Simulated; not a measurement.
## C started on a Cd site in zincblende CdTe, 64 atoms, charge 0

Computed with an electronic-structure code, DFT, PBEsol, PAW, plane waves.

Command:

```sh
dft run in.yaml --threads 8 --pin off --max-ram 118750MiB --runs-dir r --events-out ev --progress --plain --backend cuda --devices 0, --max-vram 170GiB
```

The input less its lattice and atoms:

```yaml
crystal:
  symmetry: { detect: false }
kpoints:
  mp_grid: { grid: [1, 1, 1], shift: [0.25, 0.25, 0.25] }
hamiltonian:
  xc: pbesol
scf:
  occupations: { method: fermi_dirac, width: 0.01 }
relax:
  f_tol: 0.03
  max_steps: 80
  escape_saddle: false
  adjacent_minimum: "off"
output:
  forces: true
  eigenvalues: true
  populations: true
```

Start:

```xyz
64
Lattice="12.9786 0.0000 0.0000 0.0000 12.9786 0.0000 0.0000 0.0000 12.9786" Properties=species:S:1:pos:R:3 pbc="T T T"
Cd    0.0042   12.9776   12.9389
Cd    0.0182   12.9597    6.4842
Cd    0.0057    6.5208    0.0034
Cd   12.9699    6.4886    6.4881
Cd    6.5047    0.0281    0.0001
Cd    6.5011    0.0117    6.4558
Cd    6.5166    6.5022   12.9671
Cd    3.2311    3.2557    0.0069
Cd    3.2433    3.2507    6.4928
Cd    3.2459    9.7186    0.0173
Cd    3.2393    9.7493    6.4732
Cd    9.7375    3.2242    0.0203
Cd    9.7137    3.2313    6.4764
Cd    9.7461    9.7567   12.9531
Cd    9.7430    9.7411    6.5027
Cd    3.2217    0.0315    3.2439
Cd    3.2341    0.0197    9.7260
Cd    3.2636    6.4855    3.2490
Cd    3.2456    6.5236    9.7353
Cd    9.7429    0.0055    3.2316
Cd    9.7257   12.9561    9.7594
Cd    9.7235    6.4983    3.2614
Cd    9.7473    6.4709    9.7759
Cd    0.0037    3.2338    3.2583
Cd   12.9675    3.2180    9.7016
Cd    0.0075    9.7651    3.2188
Cd   12.9700    9.7145    9.7525
Cd    6.5067    3.2548    3.2370
Cd    6.5282    3.2155    9.7483
Cd    6.4899    9.7432    3.2353
Cd    6.4842    9.7272    9.7516
C     6.4694    6.4836    6.5171
Te    1.6083    1.6108    1.6323
Te    1.6570    1.6395    8.1060
Te    1.6490    8.0957    1.6159
Te    1.6136    8.1161    8.1216
Te    8.0788    1.6523    1.6238
Te    8.1127    1.5952    8.1409
Te    8.1246    8.0850    1.6304
Te    8.1590    8.0947    8.1126
Te    4.8458    4.8933    1.6246
Te    4.8799    4.8790    8.1035
Te    4.8581   11.3455    1.5977
Te    4.9035   11.3464    8.1080
Te   11.3569    4.8508    1.6139
Te   11.3293    4.8821    8.1084
Te   11.3371   11.3559    1.6276
Te   11.3441   11.3668    8.1021
Te    4.8710    1.6544    4.8541
Te    4.8195    1.6063   11.3239
Te    4.8554    8.1326    4.8717
Te    4.8603    8.0999   11.3364
Te   11.3120    1.6013    4.8594
Te   11.3547    1.6868   11.3548
Te   11.3716    8.1010    4.9215
Te   11.3880    8.0976   11.3566
Te    1.6197    4.8568    4.8801
Te    1.6719    4.8385   11.3618
Te    1.6400   11.3399    4.8781
Te    1.6362   11.3373   11.3451
Te    8.1221    4.8517    4.8581
Te    8.0869    4.8697   11.3727
Te    8.1176   11.3759    4.9006
Te    8.1356   11.3849   11.3702
```

Steps:

```
 step  energy less the first (eV)  largest force component (eV/Å)
start                       0.000                           0.928
    1                      -0.902                           0.460
    2                      -1.262                           0.132
    3                      -1.309                           0.068
    4                      -1.313                           0.024
```

A structure on the way, about -1.26 eV from the start:

```
Cd C Te
1.0
    12.97855    0.00000    0.00000
     0.00000   12.97855    0.00000
     0.00000    0.00000   12.97855
Cd C Te
31 1 32
Direct
  0.00011 0.00011 0.99838
  0.00082 0.00013 0.49944
  0.00145 0.49923 0.00028
  0.00039 0.49973 0.50073
  0.49917 0.00133 0.99971
  0.49990 0.00116 0.49914
  0.50043 0.50108 0.00043
  0.25034 0.25028 0.00123
  0.25524 0.25531 0.50178
  0.25092 0.74931 0.00049
  0.25390 0.74706 0.49932
  0.74973 0.25068 0.00135
  0.74564 0.25265 0.49909
  0.75010 0.74969 0.99983
  0.74628 0.74618 0.50160
  0.25032 0.00096 0.25037
  0.25043 0.99920 0.74861
  0.25464 0.50201 0.25558
  0.25346 0.49944 0.74630
  0.74914 0.00000 0.24973
  0.75082 0.99995 0.75109
  0.74754 0.49917 0.25476
  0.74654 0.50019 0.74812
  0.99971 0.24983 0.25135
  0.00048 0.25111 0.74834
  0.00023 0.75011 0.24989
  0.99969 0.74980 0.74981
  0.50170 0.25601 0.25389
  0.49960 0.25261 0.74708
  0.49932 0.74730 0.25335
  0.50217 0.74583 0.74647
  0.49919 0.49908 0.49962
  0.12408 0.12490 0.12466
  0.12722 0.12673 0.62352
  0.12699 0.62392 0.12676
  0.12506 0.62490 0.62445
  0.62363 0.12679 0.12676
  0.62472 0.12399 0.62509
  0.62522 0.62455 0.12565
  0.60920 0.60749 0.60919
  0.37490 0.37617 0.12532
  0.39137 0.39072 0.61243
  0.37533 0.87406 0.12630
  0.37627 0.87443 0.62425
  0.87386 0.37557 0.12688
  0.87353 0.37512 0.62403
  0.87500 0.87527 0.12420
  0.87329 0.87333 0.62410
  0.37530 0.12659 0.37449
  0.37428 0.12652 0.87284
  0.38997 0.61289 0.39025
  0.37522 0.62458 0.87435
  0.87278 0.12561 0.37561
  0.87494 0.12629 0.87459
  0.87514 0.62509 0.37579
  0.87374 0.62362 0.87362
  0.12553 0.37502 0.37537
  0.12694 0.37504 0.87287
  0.12676 0.87340 0.37511
  0.12556 0.87405 0.87444
  0.61239 0.38979 0.39036
  0.62427 0.37456 0.87541
  0.62480 0.87452 0.37547
  0.62387 0.87351 0.87354
```

End:

```
Cd C Te
1.0
    12.97855    0.00000    0.00000
     0.00000   12.97855    0.00000
     0.00000    0.00000   12.97855
Cd C Te
31 1 32
Cartesian
  0.0049 0.0047 12.9774
  0.0006 12.9778 6.4901
  0.0023 6.4901 12.9761
  0.0125 6.4909 6.4911
  6.4908 0.0001 12.9738
  6.4908 0.0130 6.4887
  6.4915 6.4933 0.0100
  3.2600 3.2581 0.0159
  3.3458 3.3444 6.5311
  3.2479 9.7425 0.0169
  3.3093 9.6783 6.4807
  9.7437 3.2469 0.0186
  9.6768 3.3057 6.4819
  9.7281 9.7268 12.9600
  9.6390 9.6380 6.4726
  3.2594 0.0138 3.2594
  3.2467 0.0123 9.7410
  3.3433 6.5327 3.3452
  3.3104 6.4818 9.6783
  9.7427 0.0132 3.2453
  9.7322 12.9568 9.7313
  9.6807 6.4811 3.3118
  9.6426 6.4691 9.6442
  0.0126 3.2581 3.2602
  0.0171 3.2483 9.7391
  0.0151 9.7444 3.2438
  12.9576 9.7281 9.7271
  6.5325 3.3457 3.3402
  6.4829 3.3067 9.6781
  6.4810 9.6794 3.3074
  6.4749 9.6392 9.6374
  6.4662 6.4648 6.4650
  1.6252 1.6251 1.6258
  1.6585 1.6565 8.0894
  1.6570 8.0901 1.6561
  1.6295 8.1081 8.1087
  8.0903 1.6551 1.6559
  8.1093 1.6257 8.1099
  8.1090 8.1067 1.6302
  7.8435 7.8385 7.8429
  4.8782 4.8805 1.6492
  5.0984 5.0960 7.9507
  4.8833 11.3370 1.6557
  4.8649 11.3609 8.1035
  11.3371 4.8832 1.6567
  11.3610 4.8634 8.1028
  11.3489 11.3488 1.6104
  11.2993 11.2987 8.0695
  4.8797 1.6518 4.8767
  4.8814 1.6558 11.3339
  5.0944 7.9525 5.0941
  4.8641 8.1061 11.3601
  11.3346 1.6548 4.8820
  11.3490 1.6165 11.3471
  11.3631 8.1057 4.8637
  11.3002 8.0712 11.2997
  1.6509 4.8778 4.8782
  1.6585 4.8814 11.3348
  1.6564 11.3350 4.8817
  1.6138 11.3460 11.3472
  7.9524 5.0931 5.0959
  8.1041 4.8619 11.3621
  8.1046 11.3606 4.8637
  8.0724 11.2979 11.2984
```

Self-consistency was reached.

Time: 7.9 s of wall time on one NVIDIA GB200 with 8 processor threads, on a host shared with other runs; peak host memory 2.3 GiB.

**Question.** How much energy did the relaxation gain, and which atom moved most?

**Answer.** 1.31 eV in 4 steps, from a start with small random displacements; atom 40 (Te) moved 0.49 Å, the median atom 0.04 Å (drift of the whole cell removed).

The one k point has no symmetry partners, which can distort the end along one axis.
